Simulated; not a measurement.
A relaxation of cell and atoms of a 10-atom cell of CaTi2PbO6 built on the cubic perovskite structure (relaxed group P4/mmm) with the program, at the level r2SCAN. It starts from the PBE minimum.

```yaml
crystal:
  lattice:
    - [3.922256894, 0.0, 0.0]
    - [0.0, 3.922256894, 0.0]
    - [0.0, 0.0, 7.8572780349]
  atoms:
    - { symbol: Pb, position: [0.0, 0.0, 0.0] }
    - { symbol: Ti, position: [0.5, 0.5, 0.2555771322] }
    - { symbol: O, position: [0.0, 0.5, 0.2615023547] }
    - { symbol: O, position: [0.5, 0.0, 0.2615023547] }
    - { symbol: O, position: [0.5, 0.5, 0.0] }
    - { symbol: Ca, position: [0.0, 0.0, 0.5] }
    - { symbol: Ti, position: [0.5, 0.5, 0.7444228678] }
    - { symbol: O, position: [0.0, 0.5, 0.7384976453] }
    - { symbol: O, position: [0.5, 0.0, 0.7384976453] }
    - { symbol: O, position: [0.5, 0.5, 0.5] }
kpoints:
  mp_grid: { grid: [6, 6, 4] }
hamiltonian:
  xc: r2scan
scf:
  occupations: { method: fermi_dirac, width: 0.02 }
relax:
  f_tol: 0.005
  cell: {}
```

The trajectory has 6 recorded frames, each with positions in Å and forces in eV/Å. The last, and any step after a large change of cell, is solved on a basis re-selected at its cell; pressure is positive in compression.

Step 1: energy 0.0 meV/atom from step 1, largest force component 0.071 eV/Å, pressure -4.34 GPa
```xyz
10
Lattice="3.9223 0.0000 0.0000 0.0000 3.9223 0.0000 0.0000 0.0000 7.8573" Properties=species:S:1:pos:R:3:forces:R:3 pbc="T T T"
Pb    0.0000    0.0000    0.0000    0.0000    0.0000    0.0000
Ti    1.9611    1.9611    2.0081    0.0000    0.0000    0.0714
O     0.0000    1.9611    2.0547    0.0000    0.0000   -0.0356
O     1.9611    0.0000    2.0547    0.0000    0.0000   -0.0356
O     1.9611    1.9611    0.0000    0.0000    0.0000    0.0000
Ca    0.0000    0.0000    3.9286    0.0000    0.0000    0.0000
Ti    1.9611    1.9611    5.8491    0.0000    0.0000   -0.0714
O     0.0000    1.9611    5.8026    0.0000    0.0000    0.0356
O     1.9611    0.0000    5.8026    0.0000    0.0000    0.0356
O     1.9611    1.9611    3.9286    0.0000    0.0000    0.0000
```

Step 2: energy -4.0 meV/atom from step 1, largest force component 0.021 eV/Å, pressure -0.13 GPa
```xyz
10
Lattice="3.8927 0.0000 0.0000 0.0000 3.8927 0.0000 0.0000 0.0000 7.7962" Properties=species:S:1:pos:R:3:forces:R:3 pbc="T T T"
Pb    0.0000    0.0000    0.0000    0.0000    0.0000    0.0000
Ti    1.9463    1.9463    1.9902    0.0000    0.0000   -0.0063
O     0.0000    1.9463    2.0327    0.0000    0.0000    0.0213
O     1.9463    0.0000    2.0327    0.0000    0.0000    0.0213
O     1.9463    1.9463    0.0000    0.0000    0.0000    0.0000
Ca    0.0000    0.0000    3.8981    0.0000    0.0000    0.0000
Ti    1.9463    1.9463    5.8060    0.0000    0.0000    0.0063
O     0.0000    1.9463    5.7635    0.0000    0.0000   -0.0213
O     1.9463    0.0000    5.7635    0.0000    0.0000   -0.0213
O     1.9463    1.9463    3.8981    0.0000    0.0000    0.0000
```

**Question.** How does the relaxation go on, and where does it end?

**Answer.**
Step 3: energy -4.0 meV/atom from step 1, largest force component 0.019 eV/Å, pressure 0.00 GPa
```xyz
10
Lattice="3.8917 0.0000 0.0000 0.0000 3.8917 0.0000 0.0000 0.0000 7.7946" Properties=species:S:1:pos:R:3:forces:R:3 pbc="T T T"
Pb    0.0000    0.0000    0.0000    0.0000    0.0000    0.0000
Ti    1.9458    1.9458    1.9903    0.0000    0.0000    0.0190
O     0.0000    1.9458    2.0353    0.0000    0.0000   -0.0020
O     1.9458    0.0000    2.0353    0.0000    0.0000   -0.0020
O     1.9458    1.9458    0.0000    0.0000    0.0000    0.0000
Ca    0.0000    0.0000    3.8973    0.0000    0.0000    0.0000
Ti    1.9458    1.9458    5.8044    0.0000    0.0000   -0.0190
O     0.0000    1.9458    5.7593    0.0000    0.0000    0.0020
O     1.9458    0.0000    5.7593    0.0000    0.0000    0.0020
O     1.9458    1.9458    3.8973    0.0000    0.0000    0.0000
```

Step 4: energy -4.0 meV/atom from step 1, largest force component 0.009 eV/Å, pressure 0.00 GPa
```xyz
10
Lattice="3.8917 0.0000 0.0000 0.0000 3.8917 0.0000 0.0000 0.0000 7.7946" Properties=species:S:1:pos:R:3:forces:R:3 pbc="T T T"
Pb    0.0000    0.0000    0.0000    0.0000    0.0000    0.0000
Ti    1.9459    1.9459    1.9906    0.0000    0.0000    0.0089
O     0.0000    1.9459    2.0354    0.0000    0.0000   -0.0008
O     1.9459    0.0000    2.0354    0.0000    0.0000   -0.0008
O     1.9459    1.9459    0.0000    0.0000    0.0000    0.0000
Ca    0.0000    0.0000    3.8973    0.0000    0.0000    0.0000
Ti    1.9459    1.9459    5.8040    0.0000    0.0000   -0.0089
O     0.0000    1.9459    5.7592    0.0000    0.0000    0.0008
O     1.9459    0.0000    5.7592    0.0000    0.0000    0.0008
O     1.9459    1.9459    3.8973    0.0000    0.0000    0.0000
```

Step 5: energy -4.0 meV/atom from step 1, largest force component 0.000 eV/Å, pressure 0.00 GPa
```xyz
10
Lattice="3.8918 0.0000 0.0000 0.0000 3.8918 0.0000 0.0000 0.0000 7.7946" Properties=species:S:1:pos:R:3:forces:R:3 pbc="T T T"
Pb    0.0000    0.0000    0.0000    0.0000    0.0000    0.0000
Ti    1.9459    1.9459    1.9909    0.0000    0.0000    0.0001
O     0.0000    1.9459    2.0356    0.0000    0.0000    0.0001
O     1.9459    0.0000    2.0356    0.0000    0.0000    0.0001
O     1.9459    1.9459    0.0000    0.0000    0.0000    0.0000
Ca    0.0000    0.0000    3.8973    0.0000    0.0000    0.0000
Ti    1.9459    1.9459    5.8037    0.0000    0.0000   -0.0001
O     0.0000    1.9459    5.7590    0.0000    0.0000   -0.0001
O     1.9459    0.0000    5.7590    0.0000    0.0000   -0.0001
O     1.9459    1.9459    3.8973    0.0000    0.0000    0.0000
```

Step 6: energy -3.9 meV/atom from step 1, largest force component 0.000 eV/Å, pressure +0.01 GPa
```xyz
10
Lattice="3.8918 0.0000 0.0000 0.0000 3.8918 0.0000 0.0000 0.0000 7.7946" Properties=species:S:1:pos:R:3:forces:R:3 pbc="T T T"
Pb    0.0000    0.0000    0.0000    0.0000    0.0000    0.0000
Ti    1.9459    1.9459    1.9909    0.0000    0.0000   -0.0001
O     0.0000    1.9459    2.0356    0.0000    0.0000    0.0001
O     1.9459    0.0000    2.0356    0.0000    0.0000    0.0001
O     1.9459    1.9459    0.0000    0.0000    0.0000    0.0000
Ca    0.0000    0.0000    3.8973    0.0000    0.0000    0.0000
Ti    1.9459    1.9459    5.8037    0.0000    0.0000    0.0001
O     0.0000    1.9459    5.7590    0.0000    0.0000   -0.0001
O     1.9459    0.0000    5.7590    0.0000    0.0000   -0.0001
O     1.9459    1.9459    3.8973    0.0000    0.0000    0.0000
```

In 5 steps the volume changed by -2.3 %; between the first SCF and the last, each on a basis chosen for its cell, the energy fell by 3.9 meV an atom. Final cell: the symmetry is P4/mmm (No. 123, tetragonal); a = 3.892 Å, c = 7.795 Å in the conventional setting, 11.81 Å³ an atom. Pb is surrounded by 12 O at 2.75–2.82 Å; Ti is surrounded by 6 O at 1.91–1.99 Å; O is surrounded by 2 Ti at 1.95 Å and 2 Ca at 2.69 Å and 2 Pb at 2.82 Å; O is surrounded by 2 Ti at 1.99 Å and 4 Pb at 2.75 Å; Ca is surrounded by 12 O at 2.69–2.75 Å; O is surrounded by 2 Ti at 1.91 Å and 4 Ca at 2.75 Å.

Run as `dft run input.yaml --threads 4 --pin off --max-ram 6451MiB --backend cpu --events-out ev --progress --plain --runs-dir out`. Wall time 40 s on 4 threads of Arm Neoverse V1, on a shared host, load about 0.8 per core; peak host memory 0.82 GiB.

No spin polarisation. The prototype was imposed, so other structures may be more stable.
